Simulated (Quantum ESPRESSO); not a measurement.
# Grüneisen parameters and expansion of ZnSe (F-43m), part 3 of 9

Which modes of ZnSe drive its thermal expansion?

Quantum ESPRESSO 7.5; DFT PBE, scalar-relativistic, plane waves, GBRV ultrasoft pseudopotentials.

So far. Step 2 (A first coarse run): The start is under 1.9 GPa at this level and looks like an insulator or semiconductor on this mesh. Step 3 (Finding the static equilibrium): After the last step pw.x solved the final cell once more on a basis chosen for it, which moves the energy without moving the atoms.

### 4. Ground state at this cell

A tight ground state at this cell gives the energy of this member; its pressure is the stress at this cutoff, which can carry an offset from the finite basis.

File scf.in:

```
&control
   calculation = 'scf'
   prefix = 'x'
   outdir = './tmp'
   pseudo_dir = './pseudo'
   tprnfor = .true.
   tstress = .true.
/
&system
   ibrav = 0
   nat = 2
   ntyp = 2
   ecutwfc = 45.0
   ecutrho = 270.0
   occupations = 'fixed'
   nbnd = 15
/
&electrons
   conv_thr = 1.0d-12
   mixing_beta = 0.7
   electron_maxstep = 100
/
ATOMIC_SPECIES
 Zn     65.3800  Zn.upf
 Se     78.9710  Se.upf
CELL_PARAMETERS angstrom
     0.000000000    2.864537993    2.864537993
     2.864537993    0.000000000    2.864537993
     2.864537993    2.864537993    0.000000000
ATOMIC_POSITIONS crystal
 Zn     0.000000000   0.000000000   0.000000000
 Se     0.250000000   0.250000000   0.250000000
K_POINTS automatic
 8 8 8 0 0 0
```

Command:

```console
> OMP_NUM_THREADS=1 mpirun -n 8 pw.x -nk 8 -in scf.in > scf.out
```

The log of the run:

```text
[banner, memory and clock lines left out]
Program PWSCF v.7.5

     Message from routine setup:
     using ibrav=0 with symmetry is DISCOURAGED, use correct ibrav instead

     G-vector sticks info

     bravais-lattice index     =            0
     lattice parameter (alat)  =       7.6554  a.u.
     unit-cell volume          =     317.2418 (a.u.)^3
     number of atoms/cell      =            2
     number of atomic types    =            2
     number of electrons       =        26.00
     number of Kohn-Sham states=           15
     kinetic-energy cutoff     =      45.0000  Ry
     charge density cutoff     =     270.0000  Ry
     scf convergence threshold =      1.0E-12
     mixing beta               =       0.7000
     number of iterations used =            8  plain     mixing
     Exchange-correlation= SLA  PW   PBE  PBE
                           (   1   4   3   4   0   0   0)

     celldm(1)=   7.655410  celldm(2)=   0.000000  celldm(3)=   0.000000
     celldm(4)=   0.000000  celldm(5)=   0.000000  celldm(6)=   0.000000

     crystal axes: (cart. coord. in units of alat)
               a(1) = (   0.000000   0.707107   0.707107 )
               a(2) = (   0.707107   0.000000   0.707107 )
               a(3) = (   0.707107   0.707107   0.000000 )

     reciprocal axes: (cart. coord. in units 2 pi/alat)
               b(1) = ( -0.707107  0.707107  0.707107 )
               b(2) = (  0.707107 -0.707107  0.707107 )
               b(3) = (  0.707107  0.707107 -0.707107 )

     PseudoPot. # 1 for Zn read from file:
     ./pseudo/Zn.upf
     Pseudo is Ultrasoft, Zval = 20.0
     Using radial grid of  943 points,  6 beta functions with:
                l(1) =   0
                l(2) =   0
                l(3) =   1
                l(4) =   1
                l(5) =   2
                l(6) =   2
     Q(r) pseudized with  8 coefficients,  rinner =    1.100   1.100   1.100
                                                       1.100   1.100

     PseudoPot. # 2 for Se read from file:
     ./pseudo/Se.upf
     Pseudo is Ultrasoft + core correction, Zval =  6.0
     Using radial grid of  877 points,  6 beta functions with:
                l(1) =   0
                l(2) =   0
                l(3) =   1
                l(4) =   1
                l(5) =   2
                l(6) =   2
     Q(r) pseudized with  8 coefficients,  rinner =    1.300   1.300   1.300
                                                       1.300   1.300

     atomic species   valence    mass     pseudopotential
     Zn               20.00    65.38000     Zn( 1.00)
     Se                6.00    78.97100     Se( 1.00)

     24 Sym. Ops. (no inversion) found

   Cartesian axes

     site n.     atom                  positions (alat units)
         1        Zn     tau(   1) = (   0.0000000   0.0000000   0.0000000  )
         2        Se     tau(   2) = (   0.3535534   0.3535534   0.3535534  )

     number of k points=    29
                       cart. coord. in units 2pi/alat
        k(    1) = (   0.0000000   0.0000000   0.0000000), wk =   0.0039062
        k(    2) = (   0.0883883   0.0883883  -0.0883883), wk =   0.0312500
        k(    3) = (   0.1767767   0.1767767  -0.1767767), wk =   0.0312500
        k(    4) = (   0.2651650   0.2651650  -0.2651650), wk =   0.0312500
        k(    5) = (  -0.3535534  -0.3535534   0.3535534), wk =   0.0156250
        k(    6) = (   0.1767767   0.0000000   0.0000000), wk =   0.0234375
        k(    7) = (   0.2651650   0.0883883  -0.0883883), wk =   0.0937500
        k(    8) = (   0.3535534   0.1767767  -0.1767767), wk =   0.0937500
        k(    9) = (  -0.2651650  -0.4419417   0.4419417), wk =   0.0937500
        k(   10) = (  -0.1767767  -0.3535534   0.3535534), wk =   0.0937500
        k(   11) = (  -0.0883883  -0.2651650   0.2651650), wk =   0.0937500
        k(   12) = (   0.0000000  -0.1767767   0.1767767), wk =   0.0468750
        k(   13) = (   0.3535534   0.0000000   0.0000000), wk =   0.0234375
        k(   14) = (   0.4419417   0.0883883  -0.0883883), wk =   0.0937500
        k(   15) = (  -0.1767767  -0.5303301   0.5303301), wk =   0.0937500
        k(   16) = (  -0.0883883  -0.4419417   0.4419417), wk =   0.0937500
[...]
k(   22) = (   0.3535534   0.1767767   0.0000000), wk =   0.0937500
        k(   23) = (  -0.2651650  -0.4419417   0.6187184), wk =   0.1875000
        k(   24) = (  -0.1767767  -0.3535534   0.5303301), wk =   0.0937500
        k(   25) = (  -0.1767767  -0.5303301   0.7071068), wk =   0.0937500
        k(   26) = (  -0.0883883  -0.4419417   0.6187184), wk =   0.1875000
        k(   27) = (   0.0000000  -0.3535534   0.5303301), wk =   0.0937500
        k(   28) = (  -0.7071068   0.1767767  -0.0000000), wk =   0.0468750
        k(   29) = (  -0.7071068   0.3535534   0.0000000), wk =   0.0234375

     Dense  grid:    23589 G-vectors     FFT dimensions: (  45,  45,  45)

     Smooth grid:    12939 G-vectors     FFT dimensions: (  36,  36,  36)

     Initial potential from superposition of free atoms

     starting charge      25.9998, renormalised to      26.0000
     Starting wfcs are   17 randomized atomic wfcs

     per-process dynamical memory:    29.7 Mb

     Self-consistent Calculation

     iteration #  1     ecut=    45.00 Ry     beta= 0.70
     Davidson diagonalization with overlap
     ethr =  1.00E-02,  avg # of iterations =  3.0

     Threshold (ethr) on eigenvalues was too large:
     Diagonalizing with lowered threshold

     Davidson diagonalization with overlap
     ethr =  2.86E-04,  avg # of iterations =  1.8

     total energy              =    -505.22944397 Ry
     estimated scf accuracy    <       0.07383532 Ry

     iteration #  2     ecut=    45.00 Ry     beta= 0.70
     Davidson diagonalization with overlap
     ethr =  2.84E-04,  avg # of iterations =  2.3

     total energy              =    -505.24611298 Ry
     estimated scf accuracy    <       0.06027409 Ry

     iteration #  3     ecut=    45.00 Ry     beta= 0.70
     Davidson diagonalization with overlap
     ethr =  2.32E-04,  avg # of iterations =  2.0

     total energy              =    -505.25952157 Ry
     estimated scf accuracy    <       0.00181548 Ry

     iteration #  4     ecut=    45.00 Ry     beta= 0.70
     Davidson diagonalization with overlap
     ethr =  6.98E-06,  avg # of iterations =  3.6

     total energy              =    -505.25988513 Ry
     estimated scf accuracy    <       0.00010568 Ry

     iteration #  5     ecut=    45.00 Ry     beta= 0.70
     Davidson diagonalization with overlap
     ethr =  4.06E-07,  avg # of iterations =  3.4

     total energy              =    -505.25990158 Ry
     estimated scf accuracy    <       0.00000170 Ry

     iteration #  6     ecut=    45.00 Ry     beta= 0.70
     Davidson diagonalization with overlap
     ethr =  6.54E-09,  avg # of iterations =  6.1

     total energy              =    -505.25990593 Ry
     estimated scf accuracy    <       0.00000006 Ry

     iteration #  7     ecut=    45.00 Ry     beta= 0.70
     Davidson diagonalization with overlap
     ethr =  2.28E-10,  avg # of iterations =  4.9

     total energy              =    -505.25990598 Ry
     estimated scf accuracy    <       0.00000002 Ry

     iteration #  8     ecut=    45.00 Ry     beta= 0.70
     Davidson diagonalization with overlap
     ethr =  8.82E-11,  avg # of iterations =  2.4

     total energy              =    -505.25990599 Ry
     estimated scf accuracy    <          2.3E-09 Ry

     iteration #  9     ecut=    45.00 Ry     beta= 0.70
     Davidson diagonalization with overlap
     ethr =  9.00E-12,  avg # of iterations =  3.6

     total energy              =    -505.25990599 Ry
     estimated scf accuracy    <          2.0E-10 Ry

     iteration # 10     ecut=    45.00 Ry     beta= 0.70
     Davidson diagonalization with overlap
     ethr =  7.84E-13,  avg # of iterations =  3.2

     total energy              =    -505.25990599 Ry
     estimated scf accuracy    <          1.2E-12 Ry

     iteration # 11     ecut=    45.00 Ry     beta= 0.70
     Davidson diagonalization with overlap
     ethr =  1.00E-13,  avg # of iterations =  3.2

     End of self-consistent calculation

          k = 0.0000 0.0000 0.0000 (  1639 PWs)   bands (ev):

  -119.2210 -73.3888 -73.3888 -73.3888  -7.1312  -0.4986  -0.4986  -0.4986
    -0.1563  -0.1563   5.9330   5.9330   5.9330   7.0875  11.7448

          k = 0.0884 0.0884-0.0884 (  1606 PWs)   bands (ev):

  -119.2209 -73.3887 -73.3887 -73.3886  -7.0365  -0.4899  -0.4839  -0.4839
    -0.1574  -0.1574   4.6340   5.7896   5.7896   8.0829  11.6633

          k = 0.1768 0.1768-0.1768 (  1618 PWs)   bands (ev):

  -119.2209 -73.3888 -73.3887 -73.3887  -6.7916  -0.4515  -0.4515  -0.4320
    -0.1560  -0.1560   2.9661   5.4817   5.4817   8.5896  12.4044

          k = 0.2652 0.2652-0.2652 (  1619 PWs)   bands (ev):

  -119.2209 -73.3888 -73.3887 -73.3887  -6.5181  -0.4254  -0.4254  -0.2451
    -0.1464  -0.1464   1.5866   5.2125   5.2125   8.4936  12.3849

          k =-0.3536-0.3536 0.3536 (  1622 PWs)   bands (ev):

  -119.2209 -73.3888 -73.3887 -73.3887  -6.3945  -0.4170  -0.4170  -0.1395
    -0.1395  -0.0099   0.9058   5.1094   5.1094   8.4148  12.3237

          k = 0.1768 0.0000 0.0000 (  1615 PWs)   bands (ev):

  -119.2209 -73.3888 -73.3888 -73.3886  -7.0049  -0.5035  -0.4707  -0.4707
    -0.1666  -0.1497   4.6185   5.5334   5.5334   8.5123  11.0113

          k = 0.2652 0.0884-0.0884 (  1609 PWs)   bands (ev):

  -119.2209 -73.3887 -73.3887 -73.3887  -6.8093  -0.4841  -0.4364  -0.4313
    -0.1713  -0.1439   3.3785   5.1726   5.2134   9.2302  10.9348

          k = 0.3536 0.1768-0.1768 (  1614 PWs)   bands (ev):

  -119.2209 -73.3888 -73.3887 -73.3887  -6.5415  -0.4353  -0.4060  -0.3229
    -0.1527  -0.1372   2.0271   4.7926   4.9215   9.2723  11.6638

          k =-0.2652-0.4419 0.4419 (  1609 PWs)   bands (ev):

  -119.2209 -73.3888 -73.3887 -73.3887  -6.3616  -0.4148  -0.3954  -0.1758
    -0.1376  -0.0235   1.1077   4.4523   4.8907   9.1825  11.8291

          k =-0.1768-0.3536 0.3536 (  1618 PWs)   bands (ev):

  -119.2209 -73.3888 -73.3887 -73.3887  -6.4031  -0.4123  -0.4043  -0.1818
    -0.1524  -0.0906   1.3353   4.3416   5.0897   9.2178  12.0023

          k =-0.0884-0.2652 0.2652 (  1618 PWs)   bands (ev):

  -119.2209 -73.3888 -73.3887 -73.3887  -6.6330  -0.4317  -0.4266  -0.3746
    -0.1667  -0.1378   2.4466   4.5360   5.4327   9.2935  12.0929

          k = 0.0000-0.1768 0.1768 (  1608 PWs)   bands (ev):

  -119.2209 -73.3887 -73.3887 -73.3887  -6.8912  -0.4737  -0.4663  -0.4515
    -0.1662  -0.1495   3.7382   5.0953   5.7399   8.8778  11.4774

          k = 0.3536 0.0000 0.0000 (  1612 PWs)   bands (ev):

  -119.2209 -73.3887 -73.3887 -73.3887  -6.6775  -0.4977  -0.3957  -0.3957
    -0.1790  -0.1339   3.1026   4.7498   4.7498   9.7735   9.9681

          k = 0.4419 0.0884-0.0884 (  1620 PWs)   bands (ev):

  -119.2209 -73.3888 -73.3888 -73.3887  -6.4587  -0.4576  -0.3566  -0.3394
    -0.1495  -0.1272   2.2524   4.2304   4.4581   9.7040  10.3422

          k =-0.1768-0.5303 0.5303 (  1617 PWs)   bands (ev):

  -119.2209 -73.3888 -73.3887 -73.3887  -6.2774  -0.4140  -0.3415  -0.2457
    -0.1312  -0.0224   1.4786   3.6046   4.4244   9.6711  11.4526

          k =-0.0884-0.4419 0.4419 (  1611 PWs)   bands (ev):

  -119.2209 -73.3888 -73.3887 -73.3887  -6.2571  -0.4027  -0.3542  -0.1854
    -0.1504   0.0242   1.3471   3.2598   4.6620   9.8415  12.0235

          k = 0.0000-0.3536 0.3536 (  1624 PWs)   bands (ev):

[...]
k = 0.5303-0.0000 0.0000 (  1624 PWs)   bands (ev):

[...]
k =-0.0884-0.6187 0.6187 (  1629 PWs)   bands (ev):

[...]
k = 0.0000-0.5303 0.5303 (  1624 PWs)   bands (ev):

[...]
k =-0.7071 0.0000 0.0000 (  1604 PWs)   bands (ev):

[...]
k = 0.3536 0.1768 0.0000 (  1610 PWs)   bands (ev):

  -119.2209 -73.3888 -73.3887 -73.3887  -6.6004  -0.4513  -0.4030  -0.3740
    -0.1687  -0.1334   2.6178   4.2892   5.0556   9.9329  10.8254

          k =-0.2652-0.4419 0.6187 (  1622 PWs)   bands (ev):

  -119.2209 -73.3888 -73.3888 -73.3887  -6.3726  -0.4068  -0.3802  -0.2512
    -0.1444  -0.0934   1.7138   3.7668   4.7159  10.0882  11.4830

          k =-0.1768-0.3536 0.5303 (  1614 PWs)   bands (ev):

  -119.2209 -73.3888 -73.3887 -73.3887  -6.2717  -0.3997  -0.3675  -0.1838
    -0.1493   0.0372   1.2154   3.6320   4.5458  10.0618  11.5061

          k =-0.1768-0.5303 0.7071 (  1613 PWs)   bands (ev):

  -119.2209 -73.3888 -73.3887 -73.3887  -6.2831  -0.4211  -0.3343  -0.2766
    -0.1285  -0.0675   1.7474   3.6925   4.1218  10.1093  10.2961

          k =-0.0884-0.4419 0.6187 (  1616 PWs)   bands (ev):

  -119.2209 -73.3888 -73.3888 -73.3887  -6.1808  -0.3946  -0.3221  -0.2162
    -0.1470   0.0699   1.4061   3.1923   3.9795  10.2811  11.4528

          k = 0.0000-0.3536 0.5303 (  1616 PWs)   bands (ev):

  -119.2209 -73.3888 -73.3888 -73.3887  -6.2201  -0.3888  -0.3453  -0.1932
    -0.1592   0.0335   1.4834   3.0862   4.2691  10.5150  11.8898

          k =-0.7071 0.1768-0.0000 (  1628 PWs)   bands (ev):

  -119.2209 -73.3888 -73.3888 -73.3888  -6.1426  -0.4145  -0.2895  -0.2463
    -0.1285   0.0659   1.3533   3.5699   3.6242   9.8488  10.1724

          k =-0.7071 0.3536 0.0000 (  1628 PWs)   bands (ev):

  -119.2209 -73.3888 -73.3888 -73.3887  -6.1403  -0.3831  -0.3082  -0.1845
    -0.1823   0.1182   1.3987   3.2995   3.4152  11.3314  11.4164

     highest occupied, lowest unoccupied level (ev):     5.9330    7.0875

!    total energy              =    -505.25990599 Ry
     estimated scf accuracy    <          8.5E-13 Ry

     The total energy is the sum of the following terms:
     one-electron contribution =    -473.82328825 Ry
     hartree contribution      =     242.90714533 Ry
     xc contribution           =     -71.92489601 Ry
     ewald contribution        =    -202.41886706 Ry

     convergence has been achieved in  11 iterations

     Forces acting on atoms (cartesian axes, Ry/au):

     atom    1 type  1   force =     0.00000000   -0.00000000    0.00000000
     atom    2 type  2   force =     0.00000000   -0.00000000   -0.00000000

     Total force =     0.000000     Total SCF correction =     0.000000

     Computing stress (Cartesian axis) and pressure

          total   stress  (Ry/bohr**3)                   (kbar)     P=       -0.50
  -0.00000339  -0.00000000  -0.00000000           -0.50       -0.00       -0.00
  -0.00000000  -0.00000339   0.00000000           -0.00       -0.50        0.00
  -0.00000000   0.00000000  -0.00000339           -0.00        0.00       -0.50

     XML data file, charge density, pseudopotentials, collected wavefunctions
```

The job ended after 8 s (8 MPI ranks of Arm Neoverse N1, shared host).

This step gave:

```
pressure : -0.05000 GPa
```

On a basis chosen for the relaxed cell the pressure is -0.050 GPa, small enough for phonons.

[end of part 3 of 9]

[Logs are printed without paths, hosts, clocks, repeated set-up lines and the standing remarks that a program may print on its own settings, such as how far it seeks lower states.]

[Hosts, paths, dates, database ids (printed as entryN), source tags and the programs' standing remarks are cut or masked in the printed files.]

[A step with changed settings may run another functional than the one named; its input shows which.]

[Of the runs on displaced cells, only some may be shown.]
